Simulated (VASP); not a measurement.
System: YbS (rock salt type, first atom moved by 0.06 Å along [111]), 2 atoms in the cell.

```xyz
2
Lattice="0.0000 2.8400 2.8400 2.8400 0.0000 2.8400 2.8400 2.8400 0.0000" Properties=species:S:1:pos:R:3 pbc="T T T"
Yb    0.0346    0.0346    0.0346
S     2.8400    2.8400    2.8400
```

Code and potentials: VASP, Yb/S, 448 eV. Settings: k-mesh 4×4×4 Γ-centred; Fermi–Dirac smearing of 0.05 eV; no spin polarisation; no spin–orbit coupling. For HSE06: HFSCREEN = 0.208; HFRCUT = 0; PRECFOCK = Normal.

Plain PBE gives:

| Quantity | Value |
| --- | --- |
| Pressure | -3.34 GPa |
| Gap on the mesh | none (bands overlap) |

| atom | Fx (eV/Å) | Fy (eV/Å) | Fz (eV/Å) |
| --- | --- | --- | --- |
| Yb1 | -0.125 | -0.125 | -0.125 |
| S2 | 0.125 | 0.125 | 0.125 |

Q: What changes under HSE06?

A: The pressure goes up by 3.03 GPa to -0.31 GPa; gap on the mesh: 0.81 eV; the forces move by 21 meV/Å (rms):

```csv
atom,Fx (eV/Å),Fy (eV/Å),Fz (eV/Å)
Yb1,-0.112,-0.112,-0.112
S2,0.112,0.112,0.112
```

VASP prints the stress at a fixed plane-wave basis, so it holds the Pulay stress of this cutoff.

The k-mesh is coarse, so these values belong to this mesh and can lie far from the converged ones. A gap read on the mesh is an upper bound of this method's gap, since the mesh can miss a band edge. Spin–orbit coupling is left out; with heavy elements it can shift the gap and split levels by tenths of an eV. Potentials made with PBE were used with another functional (at least in: VASP, Yb/S, 448 eV (HSE06)). The real crystal is a semiconductor; semilocal functionals such as PBE can close its gap, a known failure.

Timing: of two timed runs behind this (inputs of 2 atoms), the shorter took 26 s of wall time and the longer 22 min, on one MPI rank (processor not recorded). Launch command: `vasp_std`. The hosts were shared with other jobs, which can slow a run.
